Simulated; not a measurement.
Ta2O5 at a changed volume: ¹⁷O NMR of the central transition

Cell: a structure deposited in the COD, relaxed with PBE at fixed cell and then changed (volume scaled by 1.02, ions relaxed).

Space group Pccm (No. 49); a = 3.7014, b = 6.2582, c = 7.8456 Å.

```csv
site,Wyckoff,site symmetry,x,y,z
Ta1,2b,..2/m,0.5000,0.5000,0.5000
Ta3,2a,..2/m,0.0000,0.0000,0.5000
O5,4q,..m,0.9988,0.6783,0.5000
O9,2h,222,0.5000,0.5000,0.7500
O11,2d,..2/m,0.5000,0.0000,0.5000
O13,2e,222,0.0000,0.0000,0.7500
```

One atom of each set is listed.

All values are calculated (DFT, PBE, plane waves and PAW, scalar-relativistic, 420 eV cutoff, Γ-centred 7×4×3 k-points, Fermi–Dirac smearing 0.02 eV), not measured.

¹⁷O has I = 5/2 and Q = -25.58 mb (Pyykkö 2018); at 7.05 T its Larmor frequency is ν₀ = 40.7 MHz. Only the quadrupole interaction is simulated: positions count from each site's isotropic chemical shift, and J coupling is left out, as are shift anisotropy and dipolar coupling, which fast spinning averages.

Question: Simulate the second-order pattern (fast magic-angle spinning, Gaussian broadening 0.3 kHz) of site O11 (2 Ta at 1.85 Å, angle 180°).

Answer: The calculation gives C_Q = -4.21 MHz and η = 0.03, so ν_Q = 0.631 MHz and the centre of gravity lies at -64.1 ppm (-2.61 kHz).

(offset (kHz), height): (-6.803, 0), (-6.642, 1), (-6.481, 3), (-6.320, 5), (-6.158, 5), (-5.997, 5), (-5.836, 6), (-5.675, 6), (-5.513, 6), (-5.352, 6), (-5.191, 6), (-5.030, 6), (-4.869, 6), (-4.707, 7), (-4.546, 7), (-4.385, 10), (-4.224, 30), (-4.062, 71), (-3.901, 77), (-3.740, 60), (-3.579, 50), (-3.417, 45), (-3.256, 42), (-3.095, 40), (-2.934, 39), (-2.772, 39), (-2.611, 39), (-2.450, 39), (-2.289, 40), (-2.128, 41), (-1.966, 43), (-1.805, 45), (-1.644, 49), (-1.483, 55), (-1.321, 67), (-1.160, 90), (-0.999, 100), (-0.838, 52), (-0.676, 9), (-0.515, 0)

This high-symmetry form of Ta2O5 is unstable when cold, to bending of the straight metal–oxygen–metal chains of this idealised model. The symmetry of the cell holds that distortion back, wholly or in part, and it would change the field gradients, the more the larger the distortion. Without spin–orbit coupling the gradients at and beside Ta can be off by some per cent, at some sites by more. With a gap of 0.4 eV on this mesh, the gradients can still move by some per cent as the k-mesh gets denser.

Time and hardware: the run behind this (14 atoms in its input) needed 11 s of wall time on 4 threads of Arm Neoverse V1, with a peak memory of 0.74 GiB. Launch command: `dft run input.yaml --threads 4 --pin off --max-ram 8192MiB --backend cpu --events-out ev --progress --plain --runs-dir out`. The host was shared with other jobs. The program was a development build.
